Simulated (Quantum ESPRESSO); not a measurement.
# TiTe (Fm-3m) in Quantum ESPRESSO: further runs, part 2 of 2

Quantum ESPRESSO 7.5. The steps go on from the part before.

### 3 Phonons, LDA, target pressure 80 GPa, at which the enthalpy is minimised

Contents of pw.in:

```
&CONTROL
  calculation = 'scf'
  prefix = 'pwscf'
  outdir = './tmp'
  pseudo_dir = './pseudo'
  tprnfor = .true.
  tstress = .true.
  disk_io = 'low'
/
&SYSTEM
  ibrav = 0
  A = 4.31344585
  nat = 2
  ntyp = 2
  ecutwfc = 45
  ecutrho = 360
  nbnd = 15
  occupations = 'smearing'
  smearing = 'mv'
  degauss = 0.01469973
/
&ELECTRONS
  conv_thr = 4d-10
  electron_maxstep = 120
  mixing_beta = 0.5
/
ATOMIC_SPECIES
Ti    47.8670 ti_lda_v1.4.uspp.F.UPF
Te   127.6000 te_lda_v1.uspp.F.UPF
CELL_PARAMETERS alat
   0.0000000000    0.7071067810    0.7071067810
   0.7071067810    0.0000000000    0.7071067810
   0.7071067810    0.7071067810    0.0000000000
ATOMIC_POSITIONS alat
Ti     0.7071067810    0.7071067810    0.7071067810
Te     0.0000000000    0.0000000000    0.0000000000
K_POINTS automatic
8 8 8 0 0 0
```

Contents of relax.in:

```
&CONTROL
  calculation = 'vc-relax'
  prefix = 'pwscf'
  outdir = './tmp'
  pseudo_dir = './pseudo'
  tprnfor = .true.
  tstress = .true.
  disk_io = 'low'
  nstep = 40
  forc_conv_thr = 0.0001
  etot_conv_thr = 1d-06
/
&SYSTEM
  ibrav = 0
  A = 4.31344585
  nat = 2
  ntyp = 2
  ecutwfc = 45
  ecutrho = 360
  nbnd = 15
  occupations = 'smearing'
  smearing = 'mv'
  degauss = 0.01469973
/
&ELECTRONS
  conv_thr = 4d-10
  electron_maxstep = 120
  mixing_beta = 0.5
/
&IONS
  ion_dynamics = 'bfgs'
/
&CELL
  cell_dynamics = 'bfgs'
  press = 800
  press_conv_thr = 0.2
/
ATOMIC_SPECIES
Ti    47.8670 ti_lda_v1.4.uspp.F.UPF
Te   127.6000 te_lda_v1.uspp.F.UPF
CELL_PARAMETERS alat
   0.0000000000    0.7071067810    0.7071067810
   0.7071067810    0.0000000000    0.7071067810
   0.7071067810    0.7071067810    0.0000000000
ATOMIC_POSITIONS alat
Ti     0.7071067810    0.7071067810    0.7071067810
Te     0.0000000000    0.0000000000    0.0000000000
K_POINTS automatic
8 8 8 0 0 0
```

Contents of scf2.in:

```
&CONTROL
  calculation = 'scf'
  prefix = 'pwscf'
  outdir = './tmp'
  pseudo_dir = './pseudo'
  tprnfor = .true.
  tstress = .true.
  disk_io = 'low'
/
&SYSTEM
  ibrav = 0
  A = 3.45208177
  nat = 2
  ntyp = 2
  ecutwfc = 45
  ecutrho = 360
  nbnd = 15
  occupations = 'smearing'
  smearing = 'mv'
  degauss = 0.01469973
/
&ELECTRONS
  conv_thr = 1d-13
  electron_maxstep = 120
  mixing_beta = 0.5
  startingpot = 'file'
  startingwfc = 'file'
/
ATOMIC_SPECIES
Ti    47.8670 ti_lda_v1.4.uspp.F.UPF
Te   127.6000 te_lda_v1.uspp.F.UPF
CELL_PARAMETERS alat
   0.0000000000    0.7071067802    0.7071067802
   0.7071067802    0.0000000000    0.7071067802
   0.7071067802    0.7071067802    0.0000000000
ATOMIC_POSITIONS alat
Ti     0.7071067802    0.7071067802    0.7071067802
Te     0.0000000000    0.0000000000    0.0000000000
K_POINTS automatic
8 8 8 0 0 0
```

Contents of ph.in:

```
phonons of TiTe
&INPUTPH
  prefix = 'pwscf'
  outdir = './tmp'
  tr2_ph = 1d-18
  fildyn = 'dyn'
  niter_ph = 90
  alpha_mix(1) = 0.4
/
0.0000000000 0.0000000000 0.0000000000
```

Contents of dynmat.in:

```
&INPUT
  fildyn = 'dyn'
  asr = 'crystal'
  filout = 'dynmat.disp'
  fileig = 'dynmat.eig'
/
```

Potentials or basis: GBRV 1.5 LDA.

Run with:

```bash
OMP_NUM_THREADS=1 pw.x -in pw.in > pw.out
OMP_NUM_THREADS=1 pw.x -in relax.in > relax.out
OMP_NUM_THREADS=1 pw.x -in scf2.in > scf2.out
OMP_NUM_THREADS=1 ph.x -in ph.in > ph.out
OMP_NUM_THREADS=1 dynmat.x -in dynmat.in > dynmat.out
```

pw.out:

```text
This program is part of the open-source Quantum ESPRESSO suite
     for quantum simulation of materials; please cite
[... 9 lines left out ...]
     --------------------
     sticks:   dense  smooth     PW     G-vecs:    dense   smooth      PW
     Sum        1651     823    253                44375    15593    2685

     Using Slab Decomposition

     bravais-lattice index     =            0
     lattice parameter (alat)  =       8.1512  a.u.
     unit-cell volume          =     382.9611 (a.u.)^3
     number of atoms/cell      =            2
     number of atomic types    =            2
     number of electrons       =        18.00
     number of Kohn-Sham states=           15
     kinetic-energy cutoff     =      45.0000  Ry
     charge density cutoff     =     360.0000  Ry
     scf convergence threshold =      4.0E-10
     mixing beta               =       0.5000
     number of iterations used =            8  plain     mixing
     Exchange-correlation= SLA  PZ   NOGX NOGC
                           (   1   1   0   0   0   0   0)

     celldm(1)=   8.151231  celldm(2)=   0.000000  celldm(3)=   0.000000
     celldm(4)=   0.000000  celldm(5)=   0.000000  celldm(6)=   0.000000

     crystal axes: (cart. coord. in units of alat)
               a(1) = (   0.000000   0.707107   0.707107 )
               a(2) = (   0.707107   0.000000   0.707107 )
               a(3) = (   0.707107   0.707107   0.000000 )

     reciprocal axes: (cart. coord. in units 2 pi/alat)
               b(1) = ( -0.707107  0.707107  0.707107 )
               b(2) = (  0.707107 -0.707107  0.707107 )
               b(3) = (  0.707107  0.707107 -0.707107 )

     PseudoPot. # 1 for Ti read from file:
     ti_lda_v1.4.uspp.F.UPF
     Pseudo is Ultrasoft + core correction, Zval = 12.0
     Generated by new atomic code, or converted to UPF format
     Using radial grid of  851 points,  6 beta functions with:
                l(1) =   0
                l(2) =   0
                l(3) =   1
                l(4) =   1
                l(5) =   2
                l(6) =   2
     Q(r) pseudized with  6 coefficients,  rinner =    1.000   1.000   1.000
                                                       1.000   1.000

     PseudoPot. # 2 for Te read from file:
     te_lda_v1.uspp.F.UPF
     Pseudo is Ultrasoft + core correction, Zval =  6.0
     Generated by new atomic code, or converted to UPF format
     Using radial grid of  891 points,  5 beta functions with:
                l(1) =   0
                l(2) =   0
                l(3) =   1
                l(4) =   1
                l(5) =   2
     Q(r) pseudized with  6 coefficients,  rinner =    1.800   1.800   1.800
                                                       1.800   1.800

     atomic species   valence    mass     pseudopotential
     Ti               12.00    47.86700     Ti( 1.00)
     Te                6.00   127.60000     Te( 1.00)

     48 Sym. Ops., with inversion, found

   Cartesian axes

     site n.     atom                  positions (alat units)
         1        Ti     tau(   1) = (   0.7071068   0.7071068   0.7071068  )
         2        Te     tau(   2) = (   0.0000000   0.0000000   0.0000000  )

     number of k points=    29  Marzari-Vanderbilt smearing, width (Ry)=  0.0147
                       cart. coord. in units 2pi/alat
        k(    1) = (   0.0000000   0.0000000   0.0000000), wk =   0.0039062
        k(    2) = (   0.0883883   0.0883883  -0.0883883), wk =   0.0312500
        k(    3) = (   0.1767767   0.1767767  -0.1767767), wk =   0.0312500
        k(    4) = (   0.2651650   0.2651650  -0.2651650), wk =   0.0312500
        k(    5) = (  -0.3535534  -0.3535534   0.3535534), wk =   0.0156250
        k(    6) = (   0.1767767   0.0000000   0.0000000), wk =   0.0234375
[... 21 lines left out ...]
        k(   28) = (  -0.7071068   0.1767767   0.0000000), wk =   0.0468750
        k(   29) = (  -0.7071068   0.3535534   0.0000000), wk =   0.0234375

     Dense  grid:    44375 G-vectors     FFT dimensions: (  50,  50,  50)

     Smooth grid:    15593 G-vectors     FFT dimensions: (  36,  36,  36)

     Check: negative core charge=   -0.000004

     Initial potential from superposition of free atoms

     starting charge      16.9998, renormalised to      18.0000

     negative rho (up, down):  5.851E-04 0.000E+00
     Starting wfcs are   14 randomized atomic wfcs +    1 random wfcs

     Self-consistent Calculation

     iteration #  1     ecut=    45.00 Ry     beta= 0.50
     Davidson diagonalization with overlap
     ethr =  1.00E-02,  avg # of iterations =  4.6

     negative rho (up, down):  5.349E-04 0.000E+00
[... 28 lines left out ...]
     total energy              =    -145.77540385 Ry
     estimated scf accuracy    <       0.00075228 Ry

     iteration #  5     ecut=    45.00 Ry     beta= 0.50
     Davidson diagonalization with overlap
     c_bands:  1 eigenvalues not converged
     ethr =  4.18E-06,  avg # of iterations =  5.2

     negative rho (up, down):  3.257E-04 0.000E+00

     total energy              =    -145.77557915 Ry
     estimated scf accuracy    <       0.00011853 Ry
[... 37 lines left out ...]
     iteration # 10     ecut=    45.00 Ry     beta= 0.50
     Davidson diagonalization with overlap
     ethr =  6.69E-12,  avg # of iterations =  3.6

     negative rho (up, down):  3.261E-04 0.000E+00

     End of self-consistent calculation

          k = 0.0000 0.0000 0.0000 (  1917 PWs)   bands (ev):

   -49.4313 -25.9853 -25.9853 -25.9853  -4.6774   6.4694   6.4694   6.4694
     7.4460   7.4460   7.4460   7.5599   7.5599   9.2689  15.1983
[... 138 lines left out ...]
   -49.4306 -25.9919 -25.9919 -25.9892  -3.6201   3.7139   3.7139   4.0737
     8.0552   8.0552   8.1180   8.4230   8.4963  12.0506  13.1010

     the Fermi energy is     7.9212 ev

!    total energy              =    -145.77559822 Ry
     estimated scf accuracy    <          3.0E-11 Ry
     smearing contrib. (-TS)   =      -0.00162205 Ry
     internal energy E=F+TS    =    -145.77397618 Ry

     The total energy is F=E-TS. E is the sum of the following terms:
     one-electron contribution =     -65.30081535 Ry
     hartree contribution      =      36.86299360 Ry
     xc contribution           =     -32.13210035 Ry
     ewald contribution        =     -85.20405409 Ry

     convergence has been achieved in  10 iterations

     negative rho (up, down):  3.261E-04 0.000E+00

     Forces acting on atoms (cartesian axes, Ry/au):

     atom    1 type  1   force =     0.00000000    0.00000000    0.00000000
     atom    2 type  2   force =     0.00000000    0.00000000   -0.00000000

     Total force =     0.000000     Total SCF correction =     0.000000

     Computing stress (Cartesian axis) and pressure

     negative rho (up, down):  3.261E-04 0.000E+00
          total   stress  (Ry/bohr**3)                   (kbar)     P=     -146.38
  -0.00099509   0.00000000  -0.00000000         -146.38        0.00       -0.00
   0.00000000  -0.00099509   0.00000000            0.00     -146.38        0.00
   0.00000000   0.00000000  -0.00099509            0.00        0.00     -146.38

=------------------------------------------------------------------------------=
   JOB DONE.
=------------------------------------------------------------------------------=
```

relax.out:

```text
This program is part of the open-source Quantum ESPRESSO suite
     for quantum simulation of materials; please cite
[... 9 lines left out ...]
     --------------------
     sticks:   dense  smooth     PW     G-vecs:    dense   smooth      PW
     Sum        1651     823    253                44375    15593    2685
[... 685 lines left out ...]
   0.00544111  -0.00000000  -0.00000000          800.41       -0.00       -0.00
  -0.00000000   0.00544111  -0.00000000           -0.00      800.41       -0.00
  -0.00000000  -0.00000000   0.00544111           -0.00       -0.00      800.41

=------------------------------------------------------------------------------=
   JOB DONE.
=------------------------------------------------------------------------------=
```

What came out:

| Property | Result |
| --- | --- |
| Free energy | -1981.9437 eV |
| Relaxed volume | 14.54 Å³/atom |
| Relaxed cell | a = 3.452 Å, b = 3.452 Å, c = 3.452 Å, α = 60.00°, β = 60.00°, γ = 60.00° |
| Space group after relaxing (to 0.05 Å) | Fm-3m (No. 225) |
| Pressure after relaxing | 80.0 GPa |
| Band gap on the k mesh | none (metal or under the smearing width) |
| Highest phonon frequency at Γ | 416 cm⁻¹ |

The path:
```tsv
step	energy change (eV)	largest force (eV/Å)	pressure (GPa)	volume (Å³)
1	0.0000	0.0000	-14.64	56.75
2	-0.7273	0.0000	13.52	37.66
3	8.6685	0.0000	272.25	21.68
4	0.9387	0.0000	66.63	30.17
5	1.6140	0.0000	84.86	28.73
6	1.4243	0.0000	79.80	29.10
7	1.4317	0.0000	80.00	29.09
```

Final structure:
```yaml
crystal:
  lattice:
    - [0.00000, 2.44099, 2.44099]
    - [2.44099, 0.00000, 2.44099]
    - [2.44099, 2.44099, 0.00000]
  atoms:
    - { symbol: Ti, position: [0.50000, 0.50000, 0.50000] }
    - { symbol: Te, position: [0.00000, 0.00000, 0.00000] }
```

Phonon frequencies in cm⁻¹ (negative: imaginary):
```tsv
q point	frequencies
(0.000, 0.000, 0.000)	-5 -5 -5 416 416 416
```

Optical modes at Γ, degenerate ones joined:
```
cm⁻¹  components  symmetry  active in
 416           3       T1u         IR
```

Caveat: the mesh is thin for the phonons of a metal; the volume moved by over 15 % at a fixed basis, so the end points are rough; the cell is more than 3 GPa from zero pressure, which shifts response properties. The run has no spin-orbit coupling, so splittings on Te are missing.
